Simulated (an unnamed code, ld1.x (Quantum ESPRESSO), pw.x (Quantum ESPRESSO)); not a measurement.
# Equation-of-state test of one TM potential (iridium)

Ir (Z = 77), norm-conserving Troullier–Martins (Kleinman–Bylander form), made with ld1.x (Quantum ESPRESSO) 7.5 (PBEsol, scalar-relativistic). Core [Xe] 4f14, reference 5d7 6s2 6p0. Waves: 6s (bound): rc 1.75 bohr; 5d (bound): rc 2.20 bohr; 6p (bound, empty): rc 3.30 bohr. Local part: the p channel. Core correction: none.

Atomic tests: cutoffs needed: 40 Ry and 90 Ry (the cutoffs (Ry, on a coarse ladder) from which the occupation-weighted sum of valence levels, in a spherical-Bessel basis at the reference potential, stays within 10 and 1 mRy of its value at 400 Ry); ghost test: no extra level below or beside the all-electron valence levels (s, d, p, f tested) (spherical-Bessel basis up to 400 Ry, 20 bohr box); configuration tests: 1 of 7 tests not solved or not reliable.

Crystal test: diamond Ir in pw.x 7.5, no spin, 8³ k-points, Fermi–Dirac smearing 0.01 Ry, cutoffs 110/440 Ry. The reference is all-electron LAPW (unnamed code) with the same functional, mesh and smearing; V0 and B0 come from Birch–Murnaghan fits to the pressures at five volumes. Errors are pseudo minus all-electron; Δ is the rms difference of the E(V) curves that follow from these fits, minima aligned, over ±6 % about the mean V0. Mesh and smearing are coarse, so the numbers serve the comparison and aren't converged zero-temperature values; the lattice is a test structure that the element need not adopt.

```tsv
V (Å³/atom)	P all-electron (GPa)	P pseudo (GPa)
19.847	11.88	45.74
20.370	5.48	36.09
20.892	-0.03	27.71
21.414	-4.78	20.42
21.937	-8.86	14.09
```

All-electron: a0 = 5.508 Å (V0 = 20.89 Å³/atom), B0 = 204.5 GPa.

Pseudopotential: mean pressure error (GPa): +28.07. The pressure does not cross zero within the volumes sampled, so no fit is given. The largest radius (3.30 bohr) exceeds half the bond length (2.25 bohr), so the spheres overlap, which is one possible source of error among others. This is a poor potential for the solid. Atomic configuration tests: 1 of 7 tests not solved or not reliable.

At the middle volume, how do free energy and pressure move when the wave cutoff is lowered (ecutrho kept at four times it)?

```
cutoff (Ry)  shift of F (meV/atom)  shift of P (GPa)
         50                  +41.8             +0.31
         66                  +20.4             -0.30
         88                   +6.9             +0.19
```

Input at the middle volume:

```
&control
  calculation='scf', prefix='x', pseudo_dir='./', outdir='./tmp', tstress=.true., disk_io='none'
/
&system
  ibrav=0, nat=2, ntyp=1, ecutwfc=110, ecutrho=440, nbnd=17,
  occupations='smearing', smearing='fd', degauss=0.01
/
&electrons
  conv_thr=1e-09, mixing_beta=0.4, electron_maxstep=70
/
ATOMIC_SPECIES
Ir 1.0 Ir.UPF
CELL_PARAMETERS angstrom
  0.00000000 2.75418646 2.75418646
  2.75418646 0.00000000 2.75418646
  2.75418646 2.75418646 0.00000000
ATOMIC_POSITIONS crystal
Ir 0.0000 0.0000 0.0000
Ir 0.2500 0.2500 0.2500
K_POINTS automatic
8 8 8 0 0 0
```

```bash
pw.x < Ir.scf.in > Ir.scf.out
```

Lines of the output:

```
Message from routine setup:
     using ibrav=0 with symmetry is DISCOURAGED, use correct ibrav instead
     lattice parameter (alat)  =       7.3605  a.u.
     unit-cell volume          =     281.9724 (a.u.)^3
     number of electrons       =        18.00
     number of Kohn-Sham states=           17
     kinetic-energy cutoff     =     110.0000  Ry
     charge density cutoff     =     440.0000  Ry
     scf convergence threshold =      1.0E-09
     Exchange-correlation= PBESOL
     number of k points=    29  Fermi-Dirac smearing, width (Ry)=  0.0100
     iteration #  1     ecut=   110.00 Ry     beta= 0.40
     total energy              =     -81.23311642 Ry
     estimated scf accuracy    <       0.01818383 Ry
     iteration #  2     ecut=   110.00 Ry     beta= 0.40
     total energy              =     -81.23191204 Ry
     estimated scf accuracy    <       0.00540718 Ry
     iteration #  3     ecut=   110.00 Ry     beta= 0.40
     total energy              =     -81.23222311 Ry
     estimated scf accuracy    <       0.00002142 Ry
     iteration #  4     ecut=   110.00 Ry     beta= 0.40
     total energy              =     -81.23222917 Ry
     estimated scf accuracy    <       0.00000362 Ry
     iteration #  5     ecut=   110.00 Ry     beta= 0.40
     total energy              =     -81.23222950 Ry
     estimated scf accuracy    <       0.00000020 Ry
     iteration #  6     ecut=   110.00 Ry     beta= 0.40
     total energy              =     -81.23222953 Ry
     estimated scf accuracy    <          2.5E-09 Ry
     iteration #  7     ecut=   110.00 Ry     beta= 0.40
     total energy              =     -81.23222954 Ry
     estimated scf accuracy    <          1.2E-09 Ry
     iteration #  8     ecut=   110.00 Ry     beta= 0.40
     the Fermi energy is    11.7942 ev
!    total energy              =     -81.23222954 Ry
     estimated scf accuracy    <          6.1E-11 Ry
     smearing contrib. (-TS)   =      -0.00815104 Ry
     The total energy is F=E-TS. E is the sum of the following terms:
     one-electron contribution =       5.29558355 Ry
     hartree contribution      =      12.26976324 Ry
     xc contribution           =     -14.95478471 Ry
     ewald contribution        =     -83.83464057 Ry
     convergence has been achieved in   8 iterations
          total   stress  (Ry/bohr**3)                   (kbar)     P=      277.08
     Message from routine punch:
     Nothing written, as per user request (disk_io='none')
```

The run at the middle volume (29 k-points, 8 iterations) took about 48 s on one core of a shared host (Neoverse-V1, 32 threads, 247 GiB, load 15).
